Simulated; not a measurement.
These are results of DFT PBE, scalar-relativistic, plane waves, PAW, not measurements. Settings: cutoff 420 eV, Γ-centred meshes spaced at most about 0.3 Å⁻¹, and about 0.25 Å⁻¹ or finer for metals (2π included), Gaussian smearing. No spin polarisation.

Each guess is relaxed in cell and atoms at zero pressure, on a coarse mesh first where it starts far from rest and then on a converged one. The steps can't lower the symmetry of the start, but it can rise. Energies are static (0 K, no zero-point motion).

Two unrelaxed guesses for CaSi3N2:

A.

```yaml
crystal:
  lattice:
    - [4.17979, 0.00000, 0.00000]
    - [-2.08989, 3.61980, 0.00000]
    - [0.00000, 0.00000, 6.63246]
  atoms:
    - { symbol: Ca, position: [0.00000, 0.00000, 0.00000] }
    - { symbol: Si, position: [0.33333, 0.66667, 0.64800] }
    - { symbol: Si, position: [0.66667, 0.33333, 0.35200] }
    - { symbol: Si, position: [0.00000, 0.00000, 0.50000] }
    - { symbol: N, position: [0.33333, 0.66667, 0.24792] }
    - { symbol: N, position: [0.66667, 0.33333, 0.75208] }
```

B.

```yaml
crystal:
  lattice:
    - [2.32290, -4.99410, 0.00000]
    - [2.32290, 4.99410, 0.00000]
    - [0.00000, 0.00000, 3.64569]
  atoms:
    - { symbol: Ca, position: [0.00000, 0.00000, 0.00000] }
    - { symbol: Si, position: [0.50000, 0.50000, 0.00000] }
    - { symbol: Si, position: [0.85690, 0.14310, 0.50000] }
    - { symbol: Si, position: [0.14310, 0.85690, 0.50000] }
    - { symbol: N, position: [0.65950, 0.34050, 0.50000] }
    - { symbol: N, position: [0.34050, 0.65950, 0.50000] }
```

Question: Do they relax into the same structure? If not, which is lower?

Answer: No. A ends lower, by 0.33 eV/atom. A: P-3m1 at 16.7 Å³/atom → P-3m1 at 11.8 Å³/atom; B: Cmmm at 14.1 Å³/atom → Cmmm at 15.9 Å³/atom. The shortest distance is 1.95 Å (Si–N) in the end of A and 1.75 Å (Si–N) in the end of B. The end of A holds Si–Si nets (shortest 2.53 Å); in the end of B the shortest Si–Si distance is 2.80 Å, near bonding range too. End of A. Conventional cell: a = 2.991 Å, c = 9.105 Å. Around Ca lie 6 N at 2.49 Å; Si on a site of symmetry 3m has 3 N at 1.95 Å and 3 Si at 2.53 Å; N is surrounded by 3 Si at 1.95 Å and 3 Ca at 2.49 Å; 1 more site not described. End of B. Conventional cell: a = 5.988 Å, b = 11.355 Å, c = 2.801 Å. Around Ca lie 2 Ca at 2.80 Å, 6 Si at 2.99–3.09 Å and 8 N at 3.51 Å; Si on a site of symmetry mmm has 4 N at 1.83 Å, 2 Si at 2.80 Å and 2 Ca at 2.99 Å; around N lie 3 Si at 1.75–1.83 Å, 1 N at 2.36 Å, 2 N at 2.80 Å, 4 Si at 3.30–3.38 Å and 4 Ca at 3.51 Å; 1 more site not described.

Cells without such a test can be saddle points. Shaken at random and relaxed again, the end of A came back. A magnetic state wasn't ruled out in cells without spin, among them P-3m1, Cmmm.
